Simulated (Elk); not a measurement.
**A metal with nuclear charge 48.19 (Cd–In)**

Fractional nuclear charges stand for the mean of neighbouring elements (the virtual-crystal approximation); no such atom exists.

Elk 11.2.3 (with local patches), all-electron APW+lo, PBEsol, scalar-relativistic bands, R·Kmax = 7.5, lmax = 8, energies extrapolated to zero smearing, Fermi–Dirac smearing of 0.054 eV, spheres of 2.60 bohr, meshes bcc 16×16×16, fcc 15×15×15, hcp 14×14×8; all structures at 21.07 Å³/atom, hcp at c/a = 1.62. For eight real non-magnetic metals such differences agreed with a second LAPW code within 2 meV/atom on the same meshes, but the meshes themselves leave up to 10 meV/atom. N(EF) comes from the interpolated density of states. The volume was set, not relaxed.

```json
{"structure": "bcc", "E − E(bcc, no spin) (meV/atom)": "0.0", "N(EF), interpolated DOS (states/eV/atom)": "0.38"}
{"structure": "fcc", "E − E(bcc, no spin) (meV/atom)": "-84.0", "N(EF), interpolated DOS (states/eV/atom)": "?"}
{"structure": "hcp", "E − E(bcc, no spin) (meV/atom)": "-48.9", "N(EF), interpolated DOS (states/eV/atom)": "?"}
```

(1) Give the missing entry: row "fcc", column "N(EF), interpolated DOS (states/eV/atom)".

(2) What belongs in the row "hcp", column "N(EF), interpolated DOS (states/eV/atom)"?

Results:

(1) 0.31.

(2) 0.34.

Time and hardware: 3 timed runs behind this took 13 to 30 s of wall time each, on one thread of Intel Xeon Platinum 8559C (Emerald Rapids). Launch command: `OMP_NUM_THREADS=1 elk`. The hosts were shared, so the times are rough.
